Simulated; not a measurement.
CuO: equation of state with PBE

CuO:

```xyz
2
Lattice="2.8363 0.0000 0.0000 -1.4182 2.4563 0.0000 0.0000 0.0000 2.7681" Properties=species:S:1:pos:R:3 pbc="T T T"
Cu    0.0000    0.0000    0.0000
O     1.4182    0.8188    1.3841
```

Measurements of this composition are mostly on another form, of space group No. 15.

```yaml
Program: an electronic-structure code
Task: equation of state
Functional: PBE
Potentials_or_basis: SPMS NC
Cutoff: 1034 eV
Density_cutoff: 4136 eV
k_mesh: 11 × 11 × 10
Occupations: fermi-dirac, width 0.05 eV
Spin: no spin polarisation
```

```
Equilibrium volume                        : 9.62 Å³/atom
Bulk modulus at fixed shape and positions : 171 GPa
Pressure derivative of the bulk modulus   : 4.8
```

Energy against volume, from the lowest point:
```csv
volume (Å³/atom),energy (meV/atom)
9.064,18.89
9.257,7.64
9.450,1.54
9.643,0.00
9.836,2.55
10.028,8.73
10.221,18.14
```

All runs of the series together: 45 s on 2 threads of Arm Neoverse V1, on a shared host.

Caveat: the cell was scaled at fixed shape and fractional positions, which overstates the stiffness of a crystal with free parameters, most of all of layers and chains; the run has no spin polarisation.
